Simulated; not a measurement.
The calculation used DFT PBE, scalar-relativistic, plane waves, PAW. Settings: cutoff 420 eV, Γ-centred meshes spaced at most about 0.3 Å⁻¹, and about 0.25 Å⁻¹ or finer for metals (2π included), Gaussian smearing. No spin polarisation.

Temperature and zero-point effects are left out.

Question: Order these relaxed structures of TiB2 by energy, lowest first, with the energy over the lowest of them.
1.

```
Ti B
1.0
     3.16669    0.00000    0.00000
     0.00000    3.16669    0.00000
     0.00000    0.00000    6.35017
Ti B
2 4
Direct
  0.50000 0.50000 0.25000
  0.50000 0.50000 0.75000
  0.74581 0.00000 0.00000
  0.25419 0.00000 0.00000
  0.00000 0.25419 0.50000
  0.00000 0.74581 0.50000
```

2.

```
Ti B
1.0
     3.03174    0.00000    0.00000
    -1.51587    2.62556    0.00000
     0.00000    0.00000    3.22443
Ti B
1 2
Direct
  0.00000 0.00000 0.00000
  0.33333 0.66667 0.50000
  0.66667 0.33333 0.50000
```

3.

```
Ti B
1.0
    -1.55547    1.55547    5.27124
     1.55547   -1.55547    5.27124
     1.55547    1.55547   -5.27124
Ti B
2 4
Direct
  0.00000 0.00000 0.00000
  0.75000 0.25000 0.50000
  0.41698 0.41698 0.00000
  0.16698 0.66698 0.50000
  0.33302 0.83302 0.50000
  0.58302 0.58302 0.00000
```

Answer: 2 (0 meV/atom), 3 (21 meV/atom), 1 (958 meV/atom). Forms: cell 2 AlB2 type, P6/mmm; cell 3 ThSi2 type, I4_1/amd; cell 1 P4_2/mmc. Counting B atoms around Ti (those within 1.25 times the shortest such distance or 1.15 times the sum of covalent radii): cell 2 has Ti 12; cell 3 has Ti 12; cell 1 has Ti 8. Cell 2 holds B–B nets (shortest 1.75 Å); cell 3 holds B–B bonds in all directions (shortest 1.75 Å); cell 1 holds B–B chains (shortest 1.56 Å). Origin: cell 1 and cell 3, invented; cell 2, reached from a cell as deposited in COD, among other starts. Shaken at random and relaxed again, cell 2 came back.

The k mesh leaves some 4 meV/atom of noise in the energy of each metallic cell. Cells without such a test can be saddle points. Some structure types and database cells were kept out of the candidates from the start, so a known form may be missing.
